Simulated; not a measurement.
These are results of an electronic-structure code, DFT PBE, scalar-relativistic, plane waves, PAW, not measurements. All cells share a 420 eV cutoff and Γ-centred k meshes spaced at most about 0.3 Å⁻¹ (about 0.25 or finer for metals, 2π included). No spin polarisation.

These are static total energies at zero pressure.

Task: Which of these relaxed structures of GeW is the lowest in energy?
A.

```xyz
2
Lattice="3.1347 0.0000 0.0000 0.0000 3.1347 0.0000 0.0000 0.0000 3.1347" Properties=species:S:1:pos:R:3 pbc="T T T"
Ge    0.0000    0.0000    0.0000
W     1.5673    1.5673    1.5673
```

B.

```xyz
4
Lattice="3.9431 0.0000 0.0000 -1.9715 3.4148 0.0000 0.0000 0.0000 5.0897" Properties=species:S:1:pos:R:3 pbc="T T T"
Ge    0.0000    0.0000    0.0000
Ge    0.0000    0.0000    2.5449
W     0.0000    2.2765    1.2724
W     1.9715    1.1383    3.8173
```

C.

```xyz
8
Lattice="3.2419 0.0000 0.0000 0.0000 3.2419 0.0000 0.0000 0.0000 12.9278" Properties=species:S:1:pos:R:3 pbc="T T T"
Ge    1.6210    0.0000    9.2165
Ge    0.0000    1.6210    7.4463
Ge    0.0000    1.6210    3.7114
Ge    1.6210    0.0000    5.4815
W     1.6210    0.0000   12.1379
W     0.0000    1.6210    0.7899
W     0.0000    1.6210   10.6132
W     1.6210    0.0000    2.3146
```

D.

```xyz
4
Lattice="3.1908 0.0000 0.0000 -1.5954 2.7633 0.0000 0.0000 0.0000 7.2973" Properties=species:S:1:pos:R:3 pbc="T T T"
Ge    0.0000    1.8422    1.8243
Ge    1.5954    0.9211    5.4730
W     0.0000    0.0000    0.0000
W     0.0000    0.0000    3.6486
```

Result: C. The next of these, D, lies 34 meV/atom higher. Forms: C P4/nmm; D P6_3/mmc; A caesium chloride type, Pm-3m; B anti-nickel arsenide type, P6_3/mmc. Counting Ge atoms around W (those within 1.25 times the shortest such distance or 1.15 times the sum of covalent radii, 1.27 where that leaves under three; a plus sign parts nearer from farther groups; a slash parts the counts of unlike sites): C has W 1/4+1; D has W 6; A has W 8; B has W 6. B holds Ge–Ge chains (shortest 2.54 Å) (bonds between like non-metal atoms; other contacts aren't counted). All come from invented guesses. Shaken at random and relaxed again, A came back. The lowest form computed isn't among them: it has Ge and W ordered on bcc sites, space group P4/nmm (No. 129), 15.5 Å³/atom and lies 141 meV/atom below the best shown. Even the lowest of the cells shown lies +0.21 eV/atom against the elements.

These runs have no spin–orbit coupling, which can matter for W. Cells without such a test can be saddle points. Some structure types and database cells were kept out of the candidates from the start, so a known form may be missing.
